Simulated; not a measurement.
## Relaxing chromium (hcp)

Level of theory: DFT, RPBE, plane waves (420 eV) with PAW, scalar-relativistic. The PAW files were generated under PBE, with cores re-solved for the functional.

k-point mesh 14×14×8, Fermi-Dirac smearing 0.05 eV, starting moments 1.50, -1.50 μB. Cell and atoms relax.

Starting structure:

```
Cr
1.0
     2.56926    0.00000    0.00000
    -1.28463    2.22504    0.00000
     0.00000    0.00000    4.19560
Cr
2
Cartesian
  0.0000 1.4834 1.0489
  1.2846 0.7417 3.1467
```

**Question.** What cell does the relaxation end in?

**Answer.** P6_3/mmc with a = 2.503 Å, c = 4.489 Å (c/a = 1.794); 12.18 Å³ per atom against 11.99 at the start (1.5 %).

**Question.** How much energy does the relaxation gain?

**Answer.** 48.4 meV per atom.

**Question.** Which magnetic state does it end in?

**Answer.** non-magnetic.

Timing: the RPBE relaxation behind this (2 atoms in its input) took 64 s of wall time on 2 threads of Intel Xeon Platinum 8259CL (Skylake/Cascade Lake). The host was shared, so the time is rough. The program was a development build.
